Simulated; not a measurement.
Ionisation potentials (IP, minus the valence top) and electron affinities (EA, minus the conduction bottom) of 2H monolayers, computed with an electronic-structure code on cells relaxed with r2SCAN. Levels count from the vacuum; they are Kohn-Sham or hybrid levels of free sheets, without interface dipoles, strain from stacking or quasiparticle shifts. Computed values alone, no measurements; non-magnetic cells, some hypothetical.

| sheet | a (Å) | IP, r2SCAN (eV) | EA, r2SCAN (eV) | IP, HSE06 (eV) | EA, HSE06 (eV) | IP, HSE06+SOC (eV) | EA, HSE06+SOC (eV) |
| --- | --- | --- | --- | --- | --- | --- | --- |
| GeF₂ | 3.332 | 8.00 | 4.92 | 8.60 | 4.76 | 8.58 | 4.76 |
| SnF₂ | 3.599 | 7.14 | 4.61 | 7.66 | 4.51 | 7.64 | 4.53 |
| PbF₂ | 3.698 | 8.19 | 4.31 | 8.80 | 4.17 | 8.75 | 4.41 |

Band edges with HSE06+SOC: GeF₂ K → M; SnF₂ K → M; PbF₂ K → M.

Task: How do the edges move across the family with HSE06+SOC?

Result: The IP runs from 7.64 eV (SnF₂) to 8.75 eV (PbF₂), a span of 1.11 eV; the EA spans 0.35 eV. In order of IP: SnF₂, GeF₂, PbF₂.

Only the levels marked +SOC include spin-orbit coupling.

Run times: 18 timed runs behind this (inputs of 3 atoms) needed 5.6 s to 2 min of wall time each (median 28 s), on 2 threads of AMD EPYC 7R13 (Zen 3), plus one NVIDIA H100 GPU for 12 of the runs. The hosts were shared, and the program was a development build.
